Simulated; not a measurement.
# What DFT gives for Lu$_{5}$Ge$_{3}$

```
CELL_PARAMETERS angstrom
-0.02034 7.35963 -0.00069
7.37244 -0.02034 0.01163
3.66576 3.67026 -6.57762
ATOMIC_POSITIONS crystal
Ge 0.27061 0.24503 0.52188
Ge 0.75761 0.76217 0.48264
Ge 0.85736 0.39635 0.99147
Ge 0.39479 0.10096 0.00800
Ge 0.12414 0.62740 0.96487
Ge 0.57142 0.83919 0.03889
Lu 0.00161 0.98619 0.00097
Lu 0.53446 0.51606 0.96342
Lu 0.83434 0.35081 0.70488
Lu 0.30449 0.42010 0.69938
Lu 0.45541 0.97729 0.73400
Lu 0.96002 0.83157 0.71709
Lu 0.63923 0.51669 0.31609
Lu 0.19223 0.69408 0.27908
Lu 0.02097 0.18202 0.28247
Lu 0.53056 0.04742 0.29575
```

Level: PBE, no spin polarisation; 420 eV; 3×3×3 (shifted by 0.5, 0, 0.5 steps) mesh; fermi-dirac occupations (width 0.1 eV); the program, fixed geometry.

**Electronic structure.** It is a metal, with about 15 states/eV a cell as the mean within 0.25 eV of the Fermi level, mostly Lu d (82 %).
**Contacts.** Ge–Ge at 2.32 Å: least valence density 0.55 e/Å³ and ELF 0.56 there. Ge–Lu at 2.44 Å: least valence density 0.48 e/Å³ and ELF 0.26 there. Lu–Lu at 2.82 Å: least valence density 0.20 e/Å³ and ELF 0.07 there. These are pseudo-fields; inside the PAW spheres they differ from the all-electron ones.
**Forces.** The largest is on Lu10: 5.16 eV/Å, components (4.27, 1.14, -2.67). It makes 171° with the line to a nearest neighbour, Ge1 at 2.44 Å, pointing away from it.
**Formation energy.** -0.39 eV an atom against the elements' usual phases (free molecules for gases, crystals otherwise, with no correction for O₂ or N₂), so it is bound against them; other compounds may still compete. Relaxing would lower it.

Origin: a cell with some sites substituted, so it need not be a known compound. Caveats: the k mesh is coarse if the cell is a metal; atoms or cell far from equilibrium.

Time and hardware: the run behind this (16 atoms in its input) needed 6.7 min of wall time on 2 threads (processor not recorded). The program was a development build.
